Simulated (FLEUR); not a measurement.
# TePd (P-6m2) in FLEUR: single point with PBEsol+U

Aim: the single point of TePd with PBEsol+U.

Everything below comes from runs of FLEUR MaX-R8.1 (later development tree). Logs are shortened: lines on timing, memory, paths and dates and some standing lists are left out, and cuts for length are marked.

### Step 1. The structure

The structure is hexagonal, space group P-6m2 (No. 187). Conventional cell: a = 4.035 Å, b = 4.035 Å, c = 3.938 Å, α = 90.00°, β = 90.00°, γ = 120.00°. Around Pd (site symmetry -6m2) lie 6 Te at 3.05 Å. Around Te (site symmetry -6m2) lie 6 Pd at 3.05 Å.

Measurements of this composition are mostly on another form, of space group No. 194.

### Step 2. Single point, PBEsol+U

The input, inp.xml:

```xml
<?xml version="1.0" encoding="UTF-8" standalone="no"?>
<fleurInput fleurInputVersion="0.39">
   <comment>
      TePd                                                                                                
   </comment>
   <calculationSetup>
      <cutoffs Kmax="4.1" Gmax="12.7" GmaxXC="12.7" numbands="0"/>
      <scfLoop itmax="100" minDistance="0.0002" maxIterBroyd="50" imix="Anderson" alpha="0.05" precondParam="0.0" spinf="2.0" sdNocoIR="T"/>
      <coreElectrons ctail="T" frcor="F" kcrel="0" coretail_lmax="0"/>
      <xcFunctional name="PBEs" relativisticCorrections="F"/>
      <magnetism jspins="1"/>
      <soc l_soc="F" theta="0.0" phi="0.0" spav="F"/>
      <expertModes spex="0" secvar="F"/>
      <geometryOptimization l_f="F" forcealpha="1.0" forcemix="BFGS" epsdisp="0.00001" epsforce="0.00001"/>
      <ldaU l_linMix="F" mixParam="0.05" spinf="1.0"/>
   </calculationSetup>
   <cell>
      <bzIntegration valenceElectrons="40.0" mode="gauss" fermiSmearingEnergy="0.00183747">
         <kPointListSelection listName="default-1"/>
         <!-- k-points included here -->
         <xi:include xmlns:xi="http://www.w3.org/2001/XInclude" href="kpts.xml"> </xi:include>
      </bzIntegration>
      <!-- symmetry operations included here -->
      <xi:include xmlns:xi="http://www.w3.org/2001/XInclude" href="sym.xml"> </xi:include>
      <bulkLattice scale="1.0">
         <bravaisMatrix>
            <row-1>    7.6246146924202396     0.0000000013228083     0.0000000000000000</row-1>
            <row-2>   -3.8123073471549827     6.6031100169444956     0.0000000000000000</row-2>
            <row-3>    0.0000000000000000     0.0000000000000000     7.4412461814575419</row-3>
         </bravaisMatrix>
      </bulkLattice>
   </cell>
   <atomSpecies>
      <species name="Palladium (Pd)" element="Pd" atomicNumber="46">
[... 17 lines left out ...]
         <mtSphere radius="2.53" gridPoints="837" logIncrement="0.015"/>
         <atomicCutoffs lmax="10" lnonsphr="10"/>
         <electronConfig flipSpins="F">
            <coreConfig>(1s1/2) (2s1/2) (2p1/2) (2p3/2) (3s1/2) (3p1/2) (3p3/2) (4s1/2) (3d3/2) (3d5/2)</coreConfig>
            <valenceConfig>(4p1/2) (4p3/2) (5s1/2) (4d3/2) (4d5/2) (5p1/2) (5p3/2)</valenceConfig>
            <stateOccupation state="(5p1/2)" spinUp="0.666667" spinDown="0.666667"/>
            <stateOccupation state="(5p3/2)" spinUp="1.333333" spinDown="1.333333"/>
         </electronConfig>
         <energyParameters s="5" p="5" d="5" f="4"/>
         <lo type="SCLO" l="1" n="4" eDeriv="0"/>
         <lo type="SCLO" l="1" n="4" eDeriv="1"/>
         <lo type="SCLO" l="2" n="4" eDeriv="0"/>
         <lo type="SCLO" l="2" n="4" eDeriv="1"/>
         <lo type="SCLO" l="0" n="5" eDeriv="2"/>
         <lo type="SCLO" l="3" n="4" eDeriv="2"/>
      </species>
   </atomSpecies>
   <atomGroups>
      <atomGroup species="Palladium (Pd)">
         <relPos label="                   1">.0000000000 .0000000000 .0000000000</relPos>
         <force calculate="T" relaxXYZ="TTT"/>
      </atomGroup>
      <atomGroup species="Tellurium (Te)">
         <relPos label="                   2">-1.000/3.000 1.000/3.000 1.000/2.000</relPos>
         <force calculate="T" relaxXYZ="TTT"/>
      </atomGroup>
   </atomGroups>
   <output dos="F" band="F" slice="F">
      <checks vchk="F" cdinf="F"/>
      <bandDOS minEnergy="-.5*Htr" maxEnergy="0.5*Htr" sigma="0.015" storeEVData="T"/>
      <vacuumDOS vacdos="F" integ="F" star="F" nstars="0" locx1="0.0" locy1="0.0" locx2="0.0" locy2="0.0" nstm="0" tworkf="0.0"/>
      <unfoldingBand unfoldBand="F" supercellX="1" supercellY="1" supercellZ="1"/>
      <plotting iplot="0" polar="F">
         <plot TwoD="T" vec1="  1.0  0.0  0.0" vec2="  0.0  1.0  0.0" vec3="  0.0  0.0  1.0" zero="  0.0  0.0  0.0" file="plot"/>
      </plotting>
      <chargeDensitySlicing numkpt="0" minEigenval="0.0" maxEigenval="0.0" nnne="0" pallst="F"/>
      <specialOutput eonly="F"/>
      <moessbauerParams electricFieldGradient="T" isomerShift="T" coreHyperfine="T" valenceHyperfine="T"/>
      <magneticCircularDichroism mcd="F" energyLo="-10.0" energyUp="0.0"/>
   </output>
  <!-- We include the file relax.xml here to enable relaxations (see documentation) -->
  <xi:include xmlns:xi="http://www.w3.org/2001/XInclude" href="relax.xml"> <xi:fallback/> </xi:include>
</fleurInput>
```

The input, crystal.txt:

```
TePd
&input cartesian=F /
4.0347723372  0.0000000007  0.0000000000
-2.0173861691  3.4942153421  0.0000000000
0.0000000000  0.0000000000  3.9377379000
1.8897261246
1.0 1.0 1.0

2
46 0.0000000000  0.0000000000  0.0000000000
52 0.6666666667  0.3333333333  0.5000000000

&kpt div1=5 div2=5 div3=5 gamma=T /
```

Potentials or basis: all-electron, FLAPW.

Run with:

```bash
$ inpgen -f crystal.txt -profile fastHighL
$ # inp.xml edited to the form shown
$ fleur_MPI
```

Standard output:

```text
Welcome to FLEUR        (www.flapw.de)
      MaX-Release 8.1          (www.max-centre.eu)

 ========== k-point set info ==========
 Selected k-point list: default-1
 k-point list type: mesh
 5 x 5 x 5
 Number of k points: 15

 ------------Calculation Setup---------------------------
 Number of MPI-tasks      :            1
 Number of PE/node        :            1
 Number of OMP-threads    :            1
 Most efficient MPI parallelization for:
           1           3           5          15
 Additional eigenvalue parallelization possible
 Number of basis functions:          528
 Approximate size of matrices (H+S) per k-point:         0.008 GB
 --------------------------------------------------------
 no density matrix found ... skipping LDA+U
 Reset of history
 Iteration:     1   Distance:       5.86097646 me/bohr^3
 Iteration:     2   Distance:       7.83626809 me/bohr^3
 Iteration:     3   Distance:       6.55446297 me/bohr^3
 Iteration:     4   Distance:       4.47786951 me/bohr^3
 Iteration:     5   Distance:       4.10565480 me/bohr^3
 Iteration:     6   Distance:       1.86144032 me/bohr^3
 Iteration:     7   Distance:       0.73654760 me/bohr^3
 Iteration:     8   Distance:       0.20932093 me/bohr^3
 Iteration:     9   Distance:       0.11340241 me/bohr^3
 Iteration:    10   Distance:       0.09908225 me/bohr^3
 Iteration:    11   Distance:       0.01671612 me/bohr^3
 Iteration:    12   Distance:       0.01376325 me/bohr^3
 Iteration:    13   Distance:       0.00264844 me/bohr^3
 Iteration:    14   Distance:       0.00186768 me/bohr^3
 Iteration:    15   Distance:       0.00023851 me/bohr^3
 Iteration:    16   Distance:       0.00003881 me/bohr^3

 ********************************************************************
 Run finished successfully
 Stop message:
   all done
 ********************************************************************
```

Wall time 60 s (1 thread of Arm Neoverse V1, shared host); peak memory 0.08 GiB.

Results:

| Property | Result |
| --- | --- |
| Free energy | -322139.8138 eV |
| Valence electrons inside the program's atomic spheres | Pd 17.12; Te 19.51 (radii Pd 2.66, Te 2.53 bohr) |

Eigenvalues of the final occupation matrices:
```tsv
site	spin	trace	eigenvalues
atom type 1	1	8.68	1.63 1.63 1.79 1.79 1.84
```

Core levels (eV from the Fermi level):
```csv
atom,levels
1 Pd,"1s1/2 -24135.7, 2s1/2 -3520.3, 2p1/2 -3265.6, 2p3/2 -3106.3, 3s1/2 -631.6, 3p1/2 -531.1, 3p3/2 -503.3, 3d3/2 -325.1, 3d5/2 -319.6"
2 Te,"1s1/2 -31587.2, 2s1/2 -4839.0, 2p1/2 -4534.1, 2p3/2 -4259.8, 3s1/2 -959.2, 3p1/2 -833.8, 3p3/2 -782.7, 4s1/2 -159.4, 3d3/2 -561.4, 3d5/2 -550.7"
```

Caveat: with Gaussian smearing the program prints no entropy term, so the energy of a metal isn't a free energy; the U is typed as a test and isn't derived for this compound. The run has no spin-orbit coupling, so splittings on Te are missing.
